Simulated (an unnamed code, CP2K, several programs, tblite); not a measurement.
Energy against volume for Cd2SO, ordered on the zincblende lattice (P-4m2) with 4 atoms a cell, at fixed shape and fractional coordinates, computed by several methods (PBE and r2SCAN, where shown, with plane waves in the unnamed code); the cell shown is that of r2SCAN. With free coordinates or axes held, a curve is too stiff, and on another method's shape its minimum isn't the method's own volume. The symmetry is P-4m2 (No. 115, tetragonal); conventional cell a = 3.919 Å, c = 5.288 Å, 20.30 Å³ an atom. Around O lie 4 Cd at 2.23 Å; around Cd lie 2 O at 2.23 Å and 2 S at 2.51 Å; around S lie 4 Cd at 2.51 Å. No spin polarisation. The prototype was imposed, so other structures may be more stable. Energies count from each curve's lowest point; fits are third-order Birch-Murnaghan.

```
CELL_PARAMETERS angstrom
3.91897 0.00000 0.00000
0.00000 3.91897 0.00000
0.00000 0.00000 5.28804
ATOMIC_POSITIONS crystal
O 0.00000 0.00000 0.00000
Cd 0.00000 0.50000 0.79685
S 0.50000 0.50000 0.50000
Cd 0.50000 0.00000 0.20315
```

PBE/SZV (CP2K), on the shape of the cell shown:
```csv
V (Å³/atom),E (meV/atom)
17.867,187.04
19.086,67.35
20.304,10.77
21.522,0.00
22.740,22.67
```
V₀ = 21.25 Å³ an atom and B₀ = 82 GPa.

light PBE (260 eV, its own mesh), on the shape of the cell shown:
```csv
V (Å³/atom),E (meV/atom)
18.680,130.40
19.492,76.71
20.304,46.92
21.116,0.00
21.928,20.56
22.740,74.87
```
The points scatter about a smooth fit, as a low cutoff and a light mesh can make them, so no fit is quoted.

GFN1-xTB (tblite), on the shape of the cell shown, as a cluster of 72 atoms at the zone centre:
```tsv
V (Å³/atom)	E (meV/atom)
17.867	220.94
19.086	115.20
20.304	49.46
21.522	13.41
22.740	0.00
```
The lowest point is an end point, so the minimum isn't bracketed.

Question: r2SCAN, on the shape of its own relaxed cell, gives
```
V (Å³/atom)  E (meV/atom)
     19.086         20.34
     19.695          4.74
     20.304          0.00
     20.913          4.47
     21.522         16.72
```
What equilibrium volume and bulk modulus follow?

Answer: V₀ = 20.30 Å³ an atom and B₀ = 81 GPa.

PBE, on the shape of its own relaxed cell:
```csv
V (Å³/atom),E (meV/atom)
19.737,18.37
20.367,4.36
20.997,0.00
21.627,3.90
22.257,14.71
```
V₀ = 21.00 Å³ an atom and B₀ = 69 GPa.

Wall times, where recorded: PBE single point in the unnamed code (11 runs, 4 atoms), 0.54 to 3.8 s each on 2 threads; r2SCAN single point in the unnamed code (5 runs, 4 atoms), 8.2 to 8.6 s each on 2 threads. They ran on Arm Neoverse V1. Each time covers all that its run computed. The hosts were shared with other jobs. The unnamed code was a development build.
